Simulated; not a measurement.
All numbers below come from DFT PBE, scalar-relativistic, plane waves, PAW. Settings: cutoff 420 eV, Γ-centred meshes spaced at most about 0.3 Å⁻¹, and about 0.25 Å⁻¹ or finer for metals (2π included), Gaussian smearing. No spin polarisation.

Temperature and zero-point effects are left out.

Two relaxed structures of NbMo3S8:

A.

```yaml
crystal:
  lattice:
    - [5.70992, -3.29670, 0.00000]
    - [5.70992, 3.29670, 0.00000]
    - [-3.84672, 0.00000, 6.74277]
  atoms:
    - { symbol: Nb, position: [0.50186, 0.50186, 0.50564] }
    - { symbol: Mo, position: [0.02512, 0.44863, 0.49902] }
    - { symbol: Mo, position: [0.02511, 0.02511, 0.49906] }
    - { symbol: Mo, position: [0.44863, 0.02512, 0.49902] }
    - { symbol: S, position: [0.25190, 0.25190, 0.26083] }
    - { symbol: S, position: [0.75436, 0.25191, 0.26088] }
    - { symbol: S, position: [0.25191, 0.75436, 0.26088] }
    - { symbol: S, position: [0.77013, 0.77013, 0.31255] }
    - { symbol: S, position: [0.74359, 0.74359, 0.71455] }
    - { symbol: S, position: [0.22950, 0.74358, 0.71456] }
    - { symbol: S, position: [0.74358, 0.22950, 0.71456] }
    - { symbol: S, position: [0.25367, 0.25367, 0.75841] }
```

B.

```yaml
crystal:
  lattice:
    - [3.22635, 0.00000, 0.00000]
    - [-1.61317, 2.79410, 0.00000]
    - [0.00000, 0.00000, 28.43522]
  atoms:
    - { symbol: Nb, position: [0.66667, 0.33333, 0.00000] }
    - { symbol: Mo, position: [0.33333, 0.66667, 0.75644] }
    - { symbol: Mo, position: [0.33333, 0.66667, 0.24356] }
    - { symbol: Mo, position: [0.66667, 0.33333, 0.50000] }
    - { symbol: S, position: [0.33333, 0.66667, 0.94362] }
    - { symbol: S, position: [0.33333, 0.66667, 0.44553] }
    - { symbol: S, position: [0.66667, 0.33333, 0.70197] }
    - { symbol: S, position: [0.66667, 0.33333, 0.18911] }
    - { symbol: S, position: [0.33333, 0.66667, 0.05638] }
    - { symbol: S, position: [0.33333, 0.66667, 0.55447] }
    - { symbol: S, position: [0.66667, 0.33333, 0.81089] }
    - { symbol: S, position: [0.66667, 0.33333, 0.29803] }
```

Question: Which is lower in energy, and by how much?

Answer: B is lower, by 133 meV/atom. A has space group Cm (No. 8), 21.2 Å³/atom and no gap on its mesh; B has Nb and Mo ordered on 2H molybdenite sites, space group P-6m2 (No. 187), 21.4 Å³/atom and no gap. Counting S atoms around Mo and Nb (those within 1.25 times the shortest such distance or 1.15 times the sum of covalent radii, 1.27 where that leaves under three), A and B both have Nb 6, Mo 6. Origin: A, invented, then shaken at random and relaxed again; B, invented. Shaken at random and relaxed again, B came back. Checks on B: no imaginary mode at Γ (other wave vectors untested).

No dispersion correction is applied, so the spacing and binding between layers, chains or molecules are poorly described (Cm, P-6m2), and this can change margins and order among such cells. In Cm, P-6m2 an odd number of electrons in the primitive cell allows no gap without spin; a larger cell or a magnetic state could open one. A magnetic state wasn't ruled out in cells without spin, among them Cm. Cells without such a test can be saddle points.
